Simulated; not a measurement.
Theory: DFT PBE, scalar-relativistic, plane waves, PAW. All cells share a 420 eV cutoff and Γ-centred k meshes spaced at most about 0.3 Å⁻¹ (2π included). No spin polarisation.

Each guess is relaxed in cell and atoms at zero pressure, on a coarse mesh first where it starts far from rest and then on a converged one. The steps can't lower the symmetry of the start, but it can rise. Energies are static (0 K, no zero-point motion).

Two unrelaxed guesses for BeZn5Se6:

A.

```cif
data_structure
_symmetry_space_group_name_H-M 'P31m'
_symmetry_Int_Tables_number 157
_cell_length_a 6.7301
_cell_length_b 6.7301
_cell_length_c 6.3752
_cell_angle_alpha 90.000
_cell_angle_beta 90.000
_cell_angle_gamma 120.000
_cell_volume 250.08
loop_
_atom_site_label
_atom_site_type_symbol
_atom_site_symmetry_multiplicity
_atom_site_Wyckoff_symbol
_atom_site_fract_x
_atom_site_fract_y
_atom_site_fract_z
_atom_site_occupancy
Be1 Be 1 a 0.00000 0.00000 0.00000 1
Zn1 Zn 2 b 0.66667 0.33333 0.00000 1
Zn2 Zn 3 c 0.00000 0.33333 0.50000 1
Se1 Se 2 b 0.66667 0.33333 0.38500 1
Se2 Se 1 a 0.00000 0.00000 0.38500 1
Se3 Se 3 c 0.00000 0.33333 0.88500 1
```

B.

```cif
data_structure
_symmetry_space_group_name_H-M 'P-4m2'
_symmetry_Int_Tables_number 115
_cell_length_a 3.8918
_cell_length_b 3.8918
_cell_length_c 16.5113
_cell_angle_alpha 90.000
_cell_angle_beta 90.000
_cell_angle_gamma 90.000
_cell_volume 250.08
loop_
_atom_site_label
_atom_site_type_symbol
_atom_site_symmetry_multiplicity
_atom_site_Wyckoff_symbol
_atom_site_fract_x
_atom_site_fract_y
_atom_site_fract_z
_atom_site_occupancy
Be1 Be 1 a 0.00000 0.00000 0.00000 1
Zn1 Zn 2 e 0.00000 0.00000 0.66667 1
Zn2 Zn 2 f 0.50000 0.50000 0.83333 1
Zn3 Zn 1 c 0.50000 0.50000 0.50000 1
Se1 Se 2 g 0.50000 0.00000 0.75000 1
Se2 Se 2 g 0.00000 0.50000 0.91667 1
Se3 Se 2 g 0.50000 0.00000 0.41667 1
```

Question: Which guess leads to the lower structure, and by how much?

Answer: A ends lower, by 5 meV/atom. A: P31m at 20.8 Å³/atom → P31m at 22.4 Å³/atom; B: P-4m2 at 20.8 Å³/atom → P-4m2 at 22.4 Å³/atom. Counting Se atoms around Be and Zn (those within 1.25 times the shortest such distance or 1.15 times the sum of covalent radii, 1.27 where that leaves under three), the end of A and the end of B both have Be 4, Zn 4. End of A. Conventional cell: a = 6.890 Å, c = 6.539 Å. Be is surrounded by 4 Se at 2.27 Å; Zn on a site of symmetry 3 is surrounded by 4 Se at 2.48–2.50 Å; Se on a site of symmetry 3 has 4 Zn at 2.46–2.48 Å; 3 more sites not described. End of B. Conventional cell: a = 3.977 Å, c = 17.026 Å. Be has 4 Se at 2.31 Å; Zn on a site of symmetry 2mm is surrounded by 4 Se at 2.47–2.48 Å; Se on its first site has 4 Zn at 2.47 Å; 4 more sites not described.

Ends held by symmetry can be saddle points.
